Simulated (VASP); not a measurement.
## CuCl in VASP 6.6.1, single-point calculation

INCAR

```
ISMEAR = 0
IBRION = -1
NBANDS = 16
PREC = Accurate
ISPIN = 2
SIGMA = 0.01
MAGMOM = 2 -2
ENCUT = 520
LWAVE = .FALSE.
EDIFF = 1E-7
LREAL = .FALSE.
NSW = 0
LASPH = .TRUE.
GGA = CA
NELM = 64
ISIF = 2
LCHARG = .FALSE.
```

KPOINTS

```
KPOINTS created by Atomic Simulation Environment
0
Gamma
8 8 8
0 0 0
```

POSCAR

```
Cu Cl
 1.0000000000000000
    -0.0000000000000000    2.5407719085678253    2.5407719085678253
     2.5407719085678253   -0.0000000000000000    2.5407719085678253
     2.5407719085678253    2.5407719085678253    0.0000000000000000
 Cu  Cl
   1   1
Cartesian
  0.0000000000000000  0.0000000000000000  0.0000000000000000
  2.5407719085678249  2.5407719085678249  2.5407719085678249
```

The recommended LDA PAW datasets give the neutral cell 18 valence electrons.

Command

```
mpirun -np 1 vasp_std
```

Task: Predict the outcome of this run.

Result: It converged. Results: pressure -6.3 GPa; magnetic moment of the cell 0.00 μB.

OSZICAR

```
N       E                     dE             d eps       ncg     rms          rms(c)
DAV:   1     0.109218183478E+03    0.10922E+03   -0.85319E+03  1880   0.147E+03
DAV:   2     0.161501498540E+01   -0.10760E+03   -0.98137E+02  2072   0.269E+02
DAV:   3    -0.624563807238E+01   -0.78607E+01   -0.77367E+01  2368   0.742E+01
DAV:   4    -0.641263609734E+01   -0.16700E+00   -0.16689E+00  2152   0.102E+01
DAV:   5    -0.641878732176E+01   -0.61512E-02   -0.61504E-02  2744   0.221E+00    0.164E+01
DAV:   6    -0.754339628537E+01   -0.11246E+01   -0.25818E+00  2472   0.328E+01    0.549E+00
DAV:   7    -0.744477667392E+01    0.98620E-01   -0.80607E-01  2136   0.233E+01    0.228E+00
DAV:   8    -0.743960735359E+01    0.51693E-02   -0.24174E-02  2760   0.319E+00    0.117E+00
DAV:   9    -0.743941702690E+01    0.19033E-03   -0.28037E-03  2616   0.899E-01    0.392E-01
DAV:  10    -0.743904293070E+01    0.37410E-03   -0.31829E-04  2864   0.346E-01    0.740E-02
DAV:  11    -0.743903758719E+01    0.53435E-05   -0.45264E-05  2904   0.944E-02    0.366E-02
DAV:  12    -0.743903783115E+01   -0.24396E-06   -0.84126E-06  2728   0.715E-02    0.161E-02
DAV:  13    -0.743903807415E+01   -0.24300E-06   -0.99032E-07  2792   0.168E-02    0.894E-03
DAV:  14    -0.743903818862E+01   -0.11447E-06   -0.10202E-07  1584   0.720E-03    0.234E-03
DAV:  15    -0.743903819091E+01   -0.22937E-08   -0.39886E-08  1112   0.181E-03
   1 F= -.74390382E+01 E0= -.74390382E+01  d E =-.204429E-74  mag=    -0.0000
```

On sound settings LDA gives a gap of 0.27 eV on its mesh and a pressure of -6.3 GPa for the intended cell.

Time and hardware: the VASP run behind this (2 atoms in its input) took 29 s of wall time on one MPI rank of Intel Xeon Platinum 8488C. The host was shared, so the time is rough.
